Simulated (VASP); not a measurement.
EuCl2, 3 atoms in the cell. Symmetry: R-3m, No. 166, trigonal system. Conventional cell: a = 4.378 Å, b = 4.378 Å, c = 19.856 Å, α = 90.00°, β = 90.00°, γ = 120.00°. Around Eu (site symmetry -3m) lie 6 Cl at 3.00 Å. Around Cl (site symmetry 3m) lie 3 Eu at 3.00 Å. The cell was built by a generator and needn't be a form met in nature.

- Program: VASP 6.6.1
- Task: single point
- Functional: PBE
- Potentials or basis: VASP PAW PBE potentials, release 64 (Eu, Cl)
- Cutoff: 520 eV
- k mesh: 5 × 5 × 5
- Occupations: gaussian, width 0.05 eV
- Spin: collinear spin, twin_end start
- Starting moments: [7.59, -0.03, -0.03] μB
- Hubbard terms: Eu f U = 8.0 eV
- Dipole correction: no
- Further INCAR settings: ALGO = Normal; EDIFF = 1e-06; NBANDS = 26

Potentials or basis: VASP PAW PBE potentials, release 64 (Eu, Cl).

Launch:

```console
$ cat potpaw_PBE.64/Eu/POTCAR potpaw_PBE.64/Cl/POTCAR > POTCAR
$ mpirun -np 1 vasp_std > vasp.out
```

Hardware: 1 thread of Intel(R) Xeon(R) Platinum 8488C (Sapphire Rapids), with other jobs on the host.

Question: Estimate the wall time of this run.

Answer: It took 4.5 min on 1 thread of Intel(R) Xeon(R) Platinum 8488C (Sapphire Rapids), with other jobs on the host, peak memory 0.57 GiB. Counts: scf iterations 19, k points 19.
